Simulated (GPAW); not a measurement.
Wanted: an ASE script for a GPAW 26.7.0 run.

```yaml
Task: relaxation of cell and atoms
Functional: PBE
Potentials_or_basis: GPAW PAW data sets (gpaw-data 1.2.1)
Cutoff: 800 eV
Basis: pw
k_mesh: 6 × 6 × 20
Occupations: fermi-dirac, width 0.05 eV
Spin: no spin polarisation
Maxiter: 150
Optimizer: BFGS
Fmax: 0.02 eV/Å
Max_steps: 60
Convergence: density=1e-05 forces=0.0001
```

The structure of C lies in C.xyz:

```xyz
1
Lattice="4.2551700000 0.0000000000 0.0000000000 0.0000000000 4.2551700000 0.0000000000 0.0000000000 0.0000000000 1.2822900000" Properties=species:S:1:pos:R:3 pbc="T T T"
C      2.1275850000      2.1275850000      0.6411450000
```

The cell was built by a generator and needn't be a form met in nature.

The input as run:

run.py

```python
from ase.filters import FrechetCellFilter
from ase.io import read, write
from ase.optimize import BFGS
from gpaw import GPAW, PW

atoms = read('C.xyz')

calc = GPAW(mode=PW(800),
            xc='PBE',
            kpts={'size': (6, 6, 20), 'gamma': True},
            occupations={'name': 'fermi-dirac', 'width': 0.05},
            nbands=8,
            convergence={'density': 1e-05, 'forces': 0.0001},
            maxiter=150,
            txt='gpaw.txt')
atoms.calc = calc
opt = BFGS(FrechetCellFilter(atoms), trajectory='relax.traj', logfile='-')
done = opt.run(fmax=0.02, steps=60)
calc.write('gs.gpw')
write('result.traj', atoms)
print('Converged:', done)
print('Cell:', atoms.cell.cellpar().round(4))
print('Volume:', round(atoms.get_volume(), 4))
print(atoms.get_scaled_positions().round(5))
```

Potentials or basis: GPAW PAW data sets (gpaw-data 1.2.1), pw.

Run with:

```bash
$ OMP_NUM_THREADS=1 python run.py
```

It gave:

```
Relaxed volume                         : 15.01 Å³/atom
Relaxed cell                           : a = 3.419 Å, b = 3.419 Å, c = 1.284 Å, α = 90.00°, β = 90.00°, γ = 90.00°
Space group after relaxing (to 0.05 Å) : P4/mmm (No. 123)
Energy gained by relaxing              : 25.3 meV/atom
Ionic steps                            : 11
Pressure after relaxing                : 0.1 GPa
Band gap on the k mesh                 : none (metal or under the smearing width)
```

Caveat: the real-space grid changes only in steps as the cell moves; the volume moved by over 15 % at a fixed basis, so the end points are rough.

It took 2.6 min on 1 thread of Intel(R) Xeon(R) Platinum 8488C (Sapphire Rapids), on a shared host, peak memory 0.23 GiB.
